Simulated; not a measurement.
CdO across functionals

```
Cd O
1.0
     0.00000    2.56708    2.56708
     2.56708    0.00000    2.56708
     2.56708    2.56708    0.00000
Cd O
1 1
Direct
  0.00000 0.00000 0.00000
  0.25000 0.25000 0.25000
```

Atoms are numbered in the order listed.

The cell was built from the zincblende type and relaxed in the same program, and has space group F-43m; it needn't be a known or the stable phase.

One fixed cell is solved with several functionals by all-electron LAPW, scalar-relativistically. A positive pressure means that the functional wants a larger cell.

Numerical set-up: a Γ-centred 13×13×13 k mesh, Fermi–Dirac smearing of 0.05 eV, basis error target 0.5 meV/atom, no spin polarisation.

Gaps under 0.4 eV may close at points that the mesh misses.

Task: Order the settings by the pressure that they give at this fixed cell, lowest first.
A. LDA
B. PBEsol
C. PBE
D. r²SCAN

Result: A (-8.30 GPa), B (-4.49 GPa), D (-3.71 GPa), C (0.08 GPa).

```tsv
setting	P (GPa)	gap over the k mesh and a high-symmetry path (eV)	lowest level at Γ above −25 eV, from the valence-band top or, without a gap, the Fermi level (eV)
PBE	0.08	none	-16.81
LDA	-8.30	none	-16.55
PBEsol	-4.49	none	-16.75
r²SCAN	-3.71	0.07	-17.62
```

Cost: 4 timed runs behind this (inputs of 2 atoms) needed 34 to 50 s of wall time each, on one thread of Arm Neoverse V2. Launch command: `dft run input.yaml --threads 1 --pin off --max-ram 2048MiB --backend cpu --events-out ev --progress --plain --runs-dir out`. The hosts were shared, and the program was a development build.
